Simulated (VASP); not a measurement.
Input of a VASP 6.6.1 run:

The input INCAR:

```
  ALGO = Normal
  EDIFF = 1E-6
  ENCUT = 520
  GGA = RP
  ISIF = 2
  ISMEAR = -1
  LASPH = T
  LCHARG = T
  LELF = T
  LREAL = F
  LVHAR = T
  LWAVE = F
  NBANDS = 17
  NELM = 100
  PREC = Accurate
  SIGMA = 0.1
```

File KPOINTS:

```
k-points
0
Gamma
  12 12 12
```

Contents of POSCAR:

```
Ni
1.0
    0.0000000000      2.6143254657      2.6143254657
    2.6143254657      0.0000000000      2.6143254657
    2.6143254657      2.6143254657      0.0000000000
Ni
2
Direct
    0.1250000000      0.1250000000      0.1250000000
    0.8750000000      0.8750000000      0.8750000000
```

Potentials or basis: VASP PAW PBE potentials, release 64 (Ni).

The run is started by

```sh
$ cat potpaw_PBE.64/Ni/POTCAR > POTCAR
$ mpirun -np 1 vasp_std > vasp.out
```

**Question.** Estimate the band gap on the k mesh.

**Answer.** None (metal or under the smearing width).

**Question.** Estimate the pressure.

**Answer.** -2.7 GPa.

Caveat: the PAW data sets were made with another functional, which shifts forces and pressure a little; the run has no spin polarisation. Spin polarisation is off, so any magnetic state and its effect on volume and gap are missing.

Timing: the RPBE single point behind this (2 atoms in its input) took 21 s of wall time on one MPI rank of Intel Xeon Platinum 8488C (Sapphire Rapids). The host was shared with other jobs.
